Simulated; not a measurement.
**Trial structures of ZrPdSe3: starts and ends**

Level of theory: DFT PBE, scalar-relativistic, plane waves, PAW. All cells share a 420 eV cutoff and Γ-centred k meshes spaced at most about 0.3 Å⁻¹ (about 0.25 or finer for metals, 2π included). Collinear spin in cells that started with moments and kept them past the coarse steps, no spin elsewhere.

Each guess was relaxed in cell and atoms at zero pressure, within the symmetry of its start. Temperature and zero-point effects are left out. Coordination counts Se atoms around Pd and Zr (those within 1.25 times the shortest such distance or 1.15 times the sum of covalent radii; a plus sign parts nearer from farther groups; the shortest distance is added where it is long for a bond).

```csv
guess,made from,start group,V start (Å³/atom),end group,V end (Å³/atom),coordination at the end,gap on mesh (eV),largest moment (μB),E over the lowest end (meV/atom)
1,random cell,P6/mmm,24.2,P6/mmm,27.7,"Zr 12 from 3.8 Å, Pd 6",0,-,1124
2,CaNiH3 type,Pm-3m,18.9,?,?,?,?,?,?
3,CuAgF3 type,Pm-3m,22.1,Pm-3m (cubic perovskite),27.8,"Zr 6, Pd 12 from 3.7 Å",0,0.4,443
4,random cell,P4/mmm,27.8,P4/mmm,22.8,"Zr 10 from 3.6 Å, Pd 2",0,-,634
5,PrBPt3 type,P4mm,21.9,P4mm,23.4,"Zr 4+4, Pd 5",0,-,0
```

Guess 2 as it starts:

```
Zr Pd Se
1.0
     4.55219    0.00000    0.00000
     0.00000    4.55219    0.00000
     0.00000    0.00000    4.55219
Zr Pd Se
1 1 3
Direct
  0.50000 0.50000 0.50000
  0.00000 0.00000 0.00000
  0.50000 0.00000 0.00000
  0.00000 0.50000 0.00000
  0.00000 0.00000 0.50000
```

Q: Predict the end of this guess and its energy over the lowest end.

A: It ends in the cubic perovskite type, space group Pm-3m (No. 221), with a = 4.858 Å, 22.9 Å³/atom and no gap, without spin. It lies 0.57 eV/atom over the lowest end, above guess 3 and below guess 4. Counting Se atoms around Pd and Zr, this end has Zr 12, Pd 6 and the lowest (guess 5) has Zr 4+4, Pd 5.

```cif
data_structure
_symmetry_space_group_name_H-M 'Pm-3m'
_symmetry_Int_Tables_number 221
_cell_length_a 4.8575
_cell_length_b 4.8575
_cell_length_c 4.8575
_cell_angle_alpha 90.000
_cell_angle_beta 90.000
_cell_angle_gamma 90.000
_cell_volume 114.62
loop_
_atom_site_label
_atom_site_type_symbol
_atom_site_symmetry_multiplicity
_atom_site_Wyckoff_symbol
_atom_site_fract_x
_atom_site_fract_y
_atom_site_fract_z
_atom_site_occupancy
Zr1 Zr 1 b 0.50000 0.50000 0.50000 1
Pd1 Pd 1 a 0.00000 0.00000 0.00000 1
Se1 Se 3 d 0.50000 0.00000 0.00000 1
```

The zero of energy is the elements' standard structures at the same level; no fitted shifts are applied.

Q: Is the lowest end bound against the elements?

A: Yes: its formation energy is −0.52 eV/atom. Whether it is stable depends on the other phases of the system, which aren't compared here.

The reference form of Se is held partly by dispersion forces, which this level lacks. Another magnetic order may lie lower. Cells relaxed within their symmetry can be saddle points. A lower structure may well exist outside this small set. Some structure types and database cells were kept out of the candidates from the start, so a known form may be missing.

Run times: 5 of the runs behind this (PBE cell relaxation; inputs of 5 atoms) took 46 s to 5.8 min of wall time each (median 2.6 min), on one thread of Arm Neoverse V1. Launch command: `dft run input.yaml --threads 1 --pin off --max-ram 2560MiB --backend cpu --events-out ev --progress --plain --runs-dir out`. The hosts were shared, so the times are rough. The program was a development build.
